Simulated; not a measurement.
## YbP: reading a single point

```
Yb P
1.0
    -2.70813    5.42861    2.69635
     2.72554   -0.00031    2.71438
     2.73592    2.73354   -0.01069
Yb P
2 2
Cartesian
  2.6963 2.7891 2.6311
  -0.0360 5.5201 2.6942
  2.7510 2.7709 0.0770
  2.7275 5.3641 2.7626
```

Method: PBE, collinear spin; PAW, plane waves to 420 eV, 3×6×6 (shifted by 0.5, 0.5, 0 steps) mesh, fermi-dirac occupations (width 0.1 eV), atoms fixed.

The state carries no moments; the state need not be the lowest.

Question: Where is the largest force?

Answer: The largest is on Yb1: 1.55 eV/Å, components (0.13, -0.74, 1.35). It makes 150° with the line to a nearest neighbour, P3 at 2.55 Å, pointing away from it.

Question: Give the Bader charges.

Answer: Bader charges in e: Yb +1.46, P -1.48 to -1.44. In the mean Yb gives up most and P takes most.

Question: Is it stable against the elements?

Answer: -1.09 eV an atom against the elements' usual phases (free molecules for gases, crystals otherwise, with no correction for O₂ or N₂), so it is bound against them; other compounds may still compete. Relaxing would lower it.

Question: Metal or insulator?

Answer: It is a metal, with about 6.3 states/eV a cell as the mean within 0.25 eV of the Fermi level, mostly Yb f (58 %), P p (26 %) and Yb d (13 %).

Question: Is the cell too large or too small?

Answer: The pressure is 8.6 GPa (compression positive), so with the atoms held at these fractions the cell would first expand; the forces are large, so a full relaxation may end otherwise. The principal stresses 7.0, 8.3, 10.4 GPa differ, so its shape would change too.

Origin: a strained cell with displaced atoms, so it need not be a known compound. Caveats: the input typed no starting moments; the k mesh is coarse if the cell is a metal; atoms or cell far from equilibrium; f levels without a U or exact exchange are poorly placed.

Time and hardware: the run behind this (4 atoms in its input) took 72 s (wall time) on one thread (processor not recorded). The program was a development build.
